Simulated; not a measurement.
**Band structure of Na₃Sb**

```
Sb Na
1.0
     0.00000    3.76775    3.76775
     3.76775    0.00000    3.76775
     3.76775    3.76775    0.00000
Sb Na
1 3
Direct
  0.00000 0.00000 0.00000
  0.50000 0.50000 0.50000
  0.25000 0.25000 0.25000
  0.75000 0.75000 0.75000
```

Atom numbers follow the list: Sb1, Na2, Na3, Na4.

The structure comes from a relaxation in the same program, started in the D03 type, and has space group Fm-3m. Whether it is a known phase or the ground state wasn't checked.

Spin–orbit coupling is left out, though it moves levels of the heavy atoms by tenths of an eV or more.

These are results of an electronic-structure code, DFT, PBE, all-electron LAPW, scalar-relativistic, not measurements.

Sampling and basis: a Γ-centred 8×8×8 k mesh, Fermi–Dirac smearing of 0.05 eV, basis error target 0.5 meV/atom, no spin polarisation.

Points in fractions of the reciprocal vectors of this cell: Γ (0, 0, 0), X (0.5, 0, 0.5), U (0.625, 0.25, 0.625), K (0.375, 0.375, 0.75), L (0.5, 0.5, 0.5), W (0.5, 0.25, 0.75). The path joins them by straight lines in the order Γ–X–U–K–Γ–L–W–X; legs that retrace an earlier one aren't tabulated. Energies are in eV from the top of the valence band.

Question: List the levels at W between -14 and 3.5 eV.

Answer: -7.62, -1.72 (×2), -1.31, 2.29.

Question: List the levels at U between -14 and 3.5 eV.

Answer: -7.63, -1.98, -1.73, -0.71, 1.49.

Question: List the levels at X between -14 and 3.5 eV.

Answer: -7.63, -2.25, -0.90 (×2), 0.74, 2.36.

Question: What is the band gap?

Answer: 0.39 eV, direct at Γ (so small a gap may close at points that the mesh and path miss).

Kohn–Sham gaps of semilocal functionals usually fall short of measured ones.

Time and hardware: the run behind this (4 atoms in its input) needed 24 s (wall time) on one thread (processor not recorded). The program was a development build.
